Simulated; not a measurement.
Input

```yaml
crystal:
  lattice:
    - [2.6061673117, 0.0, 0.0]
    - [-1.3030836559, 2.2570070985, 0.0]
    - [0.0, 0.0, 9.5806807917]
  atoms:
    - { symbol: P, position: [0.0, 1.0, 0.0] }
    - { symbol: P, position: [0.0, 0.0, 0.5] }
    - { symbol: P, position: [0.3333333333, 0.6666666667, 0.25] }
    - { symbol: P, position: [0.6666666667, 0.3333333333, 0.75] }
hamiltonian:
  xc: pbesol
  pseudopotentials:
    kind: paw
    paw:
      P: "pseudopotentials/P.paw"
basis:
  ecutwfc: 420
  fft_grid_basis: typed
kpoints:
  mp_grid: { grid: [18, 18, 5], shift: [0, 0, 0] }
magnetization:
  spin_polarized: false
scf:
  occupations: { method: fermi_dirac, width: 0.1 }
```

Terminal output

```
Warning: the record states the generating functional pbe (its physics header spells it `PBE`), which answers neither for hamiltonian.xc's functional nor for the pbesol family's — results may be inconsistent (PPs are generated against a specific XC)
Engine: dft, aarch64-unknown-linux-gnu
Pseudopotentials: kind: paw
Pseudopotential: P, paw, valence charge 5, recommended cutoff 420 eV (normal) 
Functional definition: PBEsol
  exchange = pbesol_x
  correlation = pbesol_c
Crystal: 4 atoms, lattice volume = 56.355 Å³
Basis set: ecut = 420 eV, 1131 PW (Γ)
Bands: 14, of which v1, the nominal top of the filled ones, is band 10 counted from 1 (9 counted from 0)
Symmetry: 24 space group operations
Space group: P63/mmc (ITA 194), of the structure as read, at distance tolerance 3.8e-5 Å
k-points: 111 of 1620
Non-local potential: P, projectors of the file, l = 0: 2, l = 1: 2, l = 2: 2
PAW form: soft (Blöchl's): semilocal exchange-correlation on the pseudo side does not see the compensation charge
PAW frozen core: P, regenerated for the run's functional, and the local potential with it (the file was generated under x = pbe(κ = 0.804, μ = 0.2195149727645171), c = pbe(β = 0.06672455060314922))
PAW one-centre angular grid: P, 110 points (default); XC on 64 Gauss nodes
Initial density: superposition of atomic densities (neutral atoms: chi_scale 0, normalization atom), corrected by the library's trained network
Initial wavefunctions: pseudopotential atomic-orbital guess
Functional: x = pbesol(κ = 0.804, μ = 0.12345679012345678), c = pbesol(β = 0.046)
SCF iter   1: F=—  HF=-2957.521666 eV  |F-HF|=—  |Δ(HF+E_count)|=         —  Δρ=3.21e-3  dr2=3.76e-3  ethr=1.77e-3  ⟨swp⟩=6.9  Hψ=22272  notcnv=0  defer=3
automatic band count: the SCF goes on with 18 bands, as 14 were too few: the levels above may hold too much charge
SCF iter   2: F=—  HF=-2957.521304 eV  |F-HF|=—  |Δ(HF+E_count)|=   3.61e-4  Δρ=1.87e-3  dr2=1.31e-3  ethr=1.88e-5  ⟨swp⟩=1.7  Hψ=3240  notcnv=0
SCF iter   3: F=—  HF=-2957.521242 eV  |F-HF|=—  |Δ(HF+E_count)|=   6.21e-5  Δρ=1.60e-4  dr2=1.64e-5  ethr=6.53e-6  ⟨swp⟩=2.0  Hψ=3005  notcnv=0
SCF iter   4: F=—  HF=-2957.521236 eV  |F-HF|=—  |Δ(HF+E_count)|=   5.92e-6  Δρ=3.00e-5  dr2=3.04e-7  ethr=8.22e-8  ⟨swp⟩=2.1  Hψ=2942  notcnv=0
iter 5 did not close the SCF: its close was put off for the readings that it lacked (scf_convergence_deferred on its scf_iter line)
SCF iter   5: F=-2957.521236 eV  HF=-2957.521236 eV  |F-HF|=1.80e-8  |Δ(HF+E_count)|=   1.89e-7  Δρ=8.22e-6  dr2=3.55e-8  ethr=1.52e-9  ⟨swp⟩=2.3  Hψ=3074  notcnv=0
SCF iter   6: F=-2957.521236 eV  HF=-2957.521236 eV  |F-HF|=5.23e-10  |Δ(HF+E_count)|=   1.21e-8  Δρ=1.33e-6  dr2=9.57e-10  ethr=1.77e-10  ⟨swp⟩=1.0  Hψ=5268  notcnv=0
SCF 1 converged in 6 iterations: F = -2957.521236 eV  dr2 = 9.57e-10
SCF converged after 6 iterations
Free energy (F): -2957.521236 eV
Harris-Foulkes:  -2957.521236 eV  (|F-HF|=5.23e-10)
Internal energy: -2957.450237 eV  (E = F + TS)
E sigma→0 (E₀):  -2957.485737 eV
Entropy (-TS):   -0.070999 eV (-17.750 meV/atom)
Fermi energy:    11.549253 eV
--- Per-component energies (eV) ---
  E_band       = 99.712936
  E_kinetic    = 280.779956
  E_local      = -65.143947  (includes V_loc(G=0)·N_el)
  E_nonlocal   = 134.748535
  E_hartree    = 11.927322
  E_xc         = -244.978040
  E_vxc        = -244.340972  (∫ρ·V_xc dr)
  E_paw        = -2215.885005  (= ΣΔE_a)
  E_vpaw       = -30.185202  (= ΣTr[D̂ρ^β])
  E_aug_tail   = 0.000015  (compensation charges beyond the density's cutoff)
  E_ewald      = -859.083457
  E_core_change = 0.184384  (= ΣΔE_core)
  E_smearing   = -0.070999  (= −TS)
  E_closure    = 0.000000  (closes the sum)
  Σ components = -2957.521236   (vs F -2957.521236, Δ=0.00e0)
```

Run time: the run behind this (4 atoms in its input) needed 4.7 s of wall time on 2 threads of Arm Neoverse N1. The host was shared with other jobs. The program was a development build.
